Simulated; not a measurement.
Input

```yaml
crystal:
  lattice:
    - [3.5419158457, 0.0, 0.0]
    - [-1.7709579229, 3.0673891004, 0.0]
    - [0.0, 0.0, 5.8227225708]
  atoms:
    - { symbol: Bi, position: [0.3333333333, 0.6666666667, 0.25] }
    - { symbol: Bi, position: [0.6666666667, 0.3333333333, 0.75] }
hamiltonian:
  xc: pbe
  pseudopotentials:
    kind: paw_fr
    paw:
      Bi: "pseudopotentials/Bi.paw"
basis:
  ecutwfc: 420
  fft_grid_basis: typed
kpoints:
  mp_grid: { grid: [10, 10, 6], shift: [0, 0, 0] }
magnetization:
  noncollinear: true
  spin_orbit: true
scf:
  occupations: { method: fermi_dirac, width: 0.1 }
```

Output

```
Engine: dft, x86_64-unknown-linux-gnu
Pseudopotentials: kind: paw_fr
Pseudopotential: Bi, paw_fr, valence charge 15, recommended cutoff 420 eV (normal) 
Functional definition: PBE
  parameter kappa = 0.804
  parameter beta = 0.06672455060314922
  exchange = pbe_x(kappa = kappa, mu = beta*pi^2/3)
  correlation = pbe_c(beta = beta)
non-collinear run that drives no moment, with spin-orbit: no starting moment large enough to seed its density (crystal.atoms[].spin), no starting occupations that ask for one, no magnetisation constraint and no magnetic field, so the semilocal B_xc is pinned to zero
Crystal: 2 atoms, lattice volume = 63.261 Å³
Basis set: ecut = 420 eV, 1237 PW (Γ)
Bands: 38, of which v1, the nominal top of the filled ones, is band 30 counted from 1 (29 counted from 0)
Symmetry: 24 space group operations + 24 with time reversal
Magnetic group: BNS 194.264 (UNI 1494), of the structure as read, at distance tolerance 4.0e-5 Å
k-points: 56 of 600
Projection manifold: j_resolved (fully-relativistic pseudo-atomic orbitals)
Non-local potential: Bi, projectors of the file, l = 0: 2, l = 1: 4, l = 2: 4, l = 3: 4
PAW form: soft (Blöchl's): semilocal exchange-correlation on the pseudo side does not see the compensation charge
PAW one-centre angular grid: Bi, 590 points (default); XC on 96 Gauss nodes
Initial density: superposition of atomic densities (chi_scale 0.1, normalization cell)
Initial wavefunctions: pseudopotential atomic-orbital guess
Functional: x = pbe(κ = 0.804, μ = 0.2195149727645171), c = pbe(β = 0.06672455060314922)
SCF iter   1: F=—  HF=-24876.610598 eV  |F-HF|=—  |Δ(HF+E_count)|=         —  Δρ=3.64e-3  dr2=1.05e-2  dr2_m=0.00e0 (ungated)  ethr=3.10e-3  |M|=0.00e0 ∫|m|=0.00e0 μB  |m|>n=0.0e0 m-floor=0.0e0 τ_xc=0.0e0  β_m=0.30  ⟨swp⟩=10.0  Hψ=5860  notcnv=0
spin=Noncollinear: Kerker preconditioning applied to the charge; magnetization (m_x, m_y, m_z) channels mix plain (no charge-response kernel on spin).
SCF iter   2: F=—  HF=-24876.610960 eV  |F-HF|=—  |Δ(HF+E_count)|=   3.63e-4  Δρ=3.05e-3  dr2=7.61e-3  dr2_m=0.00e0 (ungated)  ethr=3.50e-5  |M|=0.00e0 ∫|m|=0.00e0 μB  |m|>n=0.0e0 m-floor=0.0e0 τ_xc=0.0e0  β_m=0.56  ⟨swp⟩=1.9  Hψ=1414  notcnv=0
SCF iter   3: F=—  HF=-24876.612409 eV  |F-HF|=—  |Δ(HF+E_count)|=   1.45e-3  Δρ=1.27e-3  dr2=5.90e-4  dr2_m=0.00e0 (ungated)  ethr=2.54e-5  |M|=0.00e0 ∫|m|=0.00e0 μB  |m|>n=0.0e0 m-floor=0.0e0 τ_xc=0.0e0  β_m=0.60  ⟨swp⟩=2.0  Hψ=1879  notcnv=0
SCF iter   4: F=—  HF=-24876.612246 eV  |F-HF|=—  |Δ(HF+E_count)|=   1.63e-4  Δρ=6.90e-4  dr2=1.84e-4  dr2_m=0.00e0 (ungated)  ethr=1.97e-6  |M|=0.00e0 ∫|m|=0.00e0 μB  |m|>n=0.0e0 m-floor=0.0e0 τ_xc=0.0e0  β_m=0.80  ⟨swp⟩=2.0  Hψ=1882  notcnv=0
SCF iter   5: F=—  HF=-24876.612176 eV  |F-HF|=—  |Δ(HF+E_count)|=   7.00e-5  Δρ=1.05e-4  dr2=6.42e-6  dr2_m=0.00e0 (ungated)  ethr=6.12e-7  |M|=0.00e0 ∫|m|=0.00e0 μB  |m|>n=0.0e0 m-floor=0.0e0 τ_xc=0.0e0  β_m=0.90  ⟨swp⟩=2.0  Hψ=1880  notcnv=0
SCF iter   6: F=—  HF=-24876.612171 eV  |F-HF|=—  |Δ(HF+E_count)|=   5.45e-6  Δρ=3.44e-5  dr2=6.52e-7  dr2_m=0.00e0 (ungated)  ethr=2.14e-8  |M|=0.00e0 ∫|m|=0.00e0 μB  |m|>n=0.0e0 m-floor=0.0e0 τ_xc=0.0e0  β_m=0.95  ⟨swp⟩=3.0  Hψ=1927  notcnv=0
SCF iter   7: F=-24876.612171 eV  HF=-24876.612171 eV  |F-HF|=1.40e-9  |Δ(HF+E_count)|=   2.20e-7  Δρ=3.89e-6  dr2=1.34e-8  dr2_m=0.00e0 (ungated)  ethr=3.33e-10  |M|=0.00e0 ∫|m|=0.00e0 μB  |m|>n=0.0e0 m-floor=0.0e0 τ_xc=0.0e0  ⟨swp⟩=3.0  Hψ=2407  notcnv=0
SCF 1 converged in 7 iterations: F = -24876.612171 eV  dr2 = 1.34e-8
SCF converged after 7 iterations
Magnetization: |M| = 0.0000 μB,  M = (+0.0000, +0.0000, +0.0000) μB
Absolute magnetization: 0.0000 μB (∫|m|)
  site 0: m = (+0.0000, +0.0000, +0.0000) μB, |m| = 0.0000 μB  (R = 1.46 Å)
  site 1: m = (+0.0000, +0.0000, +0.0000) μB, |m| = 0.0000 μB  (R = 1.46 Å)
Free energy (F): -24876.612171 eV
Harris-Foulkes:  -24876.612171 eV  (|F-HF|=1.40e-9)
Internal energy: -24876.572045 eV  (E = F + TS)
E sigma→0 (E₀):  -24876.592108 eV
Entropy (-TS):   -0.040126 eV (-20.063 meV/atom)
Fermi energy:    11.462427 eV
--- Per-component energies (eV) ---
  E_band       = -166.999860
  E_kinetic    = 607.468735
  E_local      = -2831.201788  (includes V_loc(G=0)·N_el)
  E_nonlocal   = 1121.809315
  E_hartree    = 899.635041
  E_xc         = -303.879260
  E_vxc        = -289.645629  (∫ρ·V_xc dr)
  E_paw        = -21411.567334  (= ΣΔE_a)
  E_vpaw       = -574.701563  (= ΣTr[D̂ρ^β])
  E_aug_tail   = -0.000736  (compensation charges beyond the density's cutoff)
  E_ewald      = -2958.836018
  E_smearing   = -0.040126  (= −TS)
  E_closure    = -0.000000  (closes the sum)
  Σ components = -24876.612171   (vs F -24876.612171, Δ=0.00e0)
```

Launched by

```sh
dft run input.yaml --threads 1 --pin off --max-ram 3584MiB --backend cpu --events-out ev --progress --plain --runs-dir out
```

On 1 thread of Intel(R) Xeon(R) Platinum 8259CL CPU @ 2.50GHz (Skylake/Cascade Lake) (shared host) this took about 25 s of wall time and 25 s of CPU time.
